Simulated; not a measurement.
## Structures of PtW$_{3}$: which is lowest?

Plane-wave DFT with scalar-relativistic PAW potentials, cutoff 500 eV, Γ-centred meshes chosen by cell and gap, Gaussian smearing with energies taken to zero width. Every cell was relaxed (cell and atoms) in a run of its own, within the symmetry of its start. Functional: r2SCAN.

Relaxed structures (starts from databases or built by putting these elements on another compound's sites):
A. P6/mmm, 4 atoms in the computed cell, a = 5.282 Å, c = 2.674 Å; sites (symmetry × multiplicity) Pt 6/mmm × 1, W mmm × 3; start: built
B. Pm-3m, 4 atoms in the computed cell, a = 3.965 Å; sites (symmetry × multiplicity) Pt m-3m × 1, W 4/mm.m × 3; start: built

Q: Rank them by energy. Could pressure change the order?

A:
| structure | group | E − E(lowest) (meV/atom) | V (Å³/atom) | gap on mesh (eV) |
| --- | --- | --- | --- | --- |
| B | Pm-3m | 0.0 | 15.58 | 0.00 |
| A | P6/mmm | 430 | 16.15 | 0.00 |

B is lowest, 430 meV/atom under A. The lowest is also the densest of these, so pressure wouldn't bring one of the others in at first order. Other structures may lie lower than all of these, and vibrations aren't counted.

Spin-orbit coupling is left out, which matters for the bands of heavy elements.

Of two timed runs behind this (r2SCAN cell relaxation; inputs of 4 atoms), the shorter took 1.8 min of wall time and the longer 2.5 min, on one thread of Arm Neoverse V2 or Intel Xeon Platinum 8488C (Sapphire Rapids). The hosts were shared, and the program was a development build.
